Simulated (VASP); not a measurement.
# SiC in VASP: one cell, several levels of theory

What does VASP give for SiC (zincblende), the cell held fixed? Runs: PBE, r2SCAN. The results are then set beside those of the unnamed code for the same cell.

Code: VASP 6.6.1. PAW datasets, plane waves. Computed at 0 K without zero-point motion; spin polarisation is off.

## (1) Starting point

The cell comes from an earlier relaxation with r2SCAN in another program.

The symmetry is F-43m (No. 216, cubic); conventional cell a = 4.356 Å, 10.33 Å³ an atom. Around Si lie 4 C at 1.89 Å; around C lie 4 Si at 1.89 Å.

As a file:

```
CELL_PARAMETERS angstrom
0.00000 2.17805 2.17805
2.17805 0.00000 2.17805
2.17805 2.17805 0.00000
ATOMIC_POSITIONS crystal
Si 0.00000 0.00000 0.00000
C 0.25000 0.25000 0.25000
```

## (2) Single point with PBE

File INCAR:

```
ENCUT = 520.000000
SIGMA = 0.020000
EDIFF = 1.00e-07
GGA = PE
PREC = Accurate
IBRION = -1
ISIF = 2
ISMEAR = -1
NBANDS = 11
NELM = 120
NSW = 0
LASPH = .TRUE.
LCHARG = .TRUE.
LELF = .TRUE.
LWAVE = .FALSE.
LREAL = .FALSE.
```

File KPOINTS:

```
KPOINTS created by Atomic Simulation Environment
0
Gamma
10 10 10
0 0 0
```

File KPOINTS_OPT:

```
special points
7
Reciprocal
0.0000000000 0.0000000000 0.0000000000 1
-0.5000000000 -0.5000000000 0.0000000000 1
-0.3750000000 -0.3750000000 0.2500000000 1
-0.3750000000 0.0000000000 0.3750000000 1
0.0000000000 0.0000000000 0.5000000000 1
-0.5000000000 -0.2500000000 0.2500000000 1
0.0000000000 0.5000000000 0.5000000000 1
```

File POSCAR:

```
Si C
 1.0000000000000000
     0.0000000000000000    2.1780523510378273    2.1780523510378273
     2.1780523510378273    0.0000000000000000    2.1780523510378273
     2.1780523510378273    2.1780523510378273    0.0000000000000000
 Si  C
   1   1
Cartesian
  0.0000000000000000  0.0000000000000000 -0.0000000000000000
  1.0890261755189137  1.0890261755189137  1.0890261755189137
```

Potentials: the recommended PBE PAW datasets, 8 valence electrons in the neutral cell.

The run is started by

```
> mpirun -np 1 vasp_std
```

## (3) r2SCAN at this geometry

File INCAR:

```
ENCUT = 520.000000
SIGMA = 0.010000
EDIFF = 1.00e-07
ALGO = Normal
METAGGA = R2SCAN
PREC = Accurate
IBRION = -1
ISIF = 2
ISMEAR = 0
NBANDS = 11
NELM = 120
NSW = 0
LASPH = .TRUE.
LCHARG = .FALSE.
LWAVE = .FALSE.
LREAL = .FALSE.
```

KPOINTS is that of step 2.

KPOINTS_OPT is that of step 2.

POSCAR is that of step 2.

**Question.** What will these runs give? Wanted: for each run, gap; pressure; the unnamed code: gap; the unnamed code: pressure.

**Answer**, as computed:

| level | gap (eV) | pressure (GPa) | unnamed code: gap (eV) | unnamed code: pressure (GPa) |
| --- | --- | --- | --- | --- |
| PBE | 1.36 | 3.51 | 1.36 | 3.56 |
| r2SCAN | 1.72 | -0.15 | 1.71 | 0.04 |

The gap runs from 1.36 eV (PBE) to 1.72 eV (r2SCAN). A measured gap is 2.417 eV (indirect; 2 K; a printed reference work, data compilation). The misses are: PBE -1.06, r2SCAN -0.69 eV; r2SCAN comes nearest. 2 values of this kind are on record (2.4 to 2.417 eV); this one was drawn at random. The calculation is for fixed nuclei; the measurement holds lattice motion too. At this one volume the pressure spans -0.1 GPa (r2SCAN) to 3.5 GPa (PBE): PBE wants the largest cell and r2SCAN the smallest. The two programs agree on the gap within 0.02 eV, far less than the spread between functionals. The two codes have different PAW datasets and cutoffs.

**Sources of the measured values.**

A printed reference work, data compilation reports, for a bulk crystal of SiC at 2 K: band gap 2.417 ± 0.001 eV (indirect).

Wall time of the runs with 2 atoms in the input: PBE single point, 11 s; r2SCAN single point, 26 s. They ran on one MPI rank of Intel Xeon Platinum 8488C. This isn't a like-for-like benchmark. The hosts were shared, so the times are rough.
